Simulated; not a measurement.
Level: r2SCAN, no spin polarisation; 500 eV; 10×10×7 Γ-centred mesh; fermi-dirac occupations (width 0.1 eV); the program, fixed geometry.

Computed maps in the lattice plane spanned by b (left to right, 3.70 Å, 11 points from zero) and c (bottom to top, 4.99 Å, 15 points from zero), 90° apart, at height 0.000 along a. The fields are smooth PAW ones with compensation charges, not the true ones near nuclei.

Valence density. Digits on a logarithmic scale: 0 up to 0.03 e/Å³, each further digit a factor of 1.6, 9 from 1.3 e/Å³ up:
```
99965445699
99655555569
66555665556
55556666555
87655665567
99755555579
99964444699
99964444699
99755555579
87655665567
55556666555
66555665556
99655555569
99965445699
99964444699
```

ELF. Ten even steps from '0' (0.15) to '9' (0.72):
```
64101221014
21015665101
00047777400
00147887410
10026776200
42003443002
85100000015
85100000015
42003443002
10026776200
00147887410
00047777400
21015665101
64101221014
96200000026
```

The cell is NiSe. Which atoms lie within 0.2 Å of this plane, and where (fractions of b and c)?

Ni at (0.00, 0.00), Ni at (0.00, 0.50). The whole cell:
```yaml
crystal:
  lattice:
    - [1.84889, 3.20237, 0.00000]
    - [-1.84889, 3.20237, 0.00000]
    - [0.00000, 0.00000, 4.99163]
  atoms:
    - { symbol: Ni, position: [0.00000, 0.00000, 0.00000] }
    - { symbol: Ni, position: [0.00000, 0.00000, 0.50000] }
    - { symbol: Se, position: [0.33330, 0.33340, 0.25000] }
    - { symbol: Se, position: [0.66660, 0.66670, 0.75000] }
```

Origin: a known structure type with other elements, at an estimated volume, so it need not be a known compound. Caveats: no spin polarisation, so a magnetic state may lie lower.

Time and hardware: the run behind this (4 atoms in its input) needed 65 s of wall time on one thread (processor not recorded). The program was a development build.
